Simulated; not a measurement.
# Formation energy of SnPd₃

```xyz
4
Lattice="4.0393 0.0000 0.0000 0.0000 4.0393 0.0000 0.0000 0.0000 4.0391" Properties=species:S:1:pos:R:3 pbc="T T T"
Sn    0.0000    0.0000    0.0000
Pd    0.0000    2.0196    2.0196
Pd    2.0196    0.0000    2.0196
Pd    2.0196    2.0196    0.0000
```

The cell comes from a relaxation on PAW files under the same functional, begun from a database entry that needn't be the ground state.

Level of theory: DFT with PBE, scalar-relativistic, in the program; a Γ-centred 9×9×10 k mesh, Fermi–Dirac smearing of 0.05 eV, no spin polarisation. LAPW: all electrons, basis error target 0.5 meV/atom; PAW: frozen-core files, cutoff 420 eV; crystal datasets: all electrons, by PAW datasets that the program makes for each cell.

The elements are taken as Pd fcc, Sn alpha-Sn, each relaxed on PAW files under the same functional and computed by the same method as the compound; zero-point and thermal terms are left out.

Spin–orbit coupling is left out, which matters for the heavy atoms.

Problem. Give the formation energy by each method, with the residual pressure at this cell and the LAPW gap.

Solution. 

```tsv
method	ΔE(formation) (eV/atom)	P at this cell (GPa)	gap (eV)
LAPW	-0.506	-0.07	0.00
PAW	-0.506	0.01	–
crystal datasets	-0.506	-0.06	–
```

Problem. Give the LAPW value for one formula unit in kJ/mol.

Solution. -0.506 eV/atom × 4 atoms × 96.485 kJ/(mol·eV) = -195.3 kJ/mol, at zero temperature and without zero-point motion.

Time and hardware: 3 timed runs behind this (inputs of 4 atoms) needed 12 s to 2.8 min of wall time each, on one thread of Intel Xeon Platinum 8488C (Sapphire Rapids). Launch command: `dft run input.yaml --threads 1 --pin off --max-ram 3072MiB --backend cpu --events-out ev --progress --plain --runs-dir out`. The hosts were shared, so the times are rough. The program was a development build.
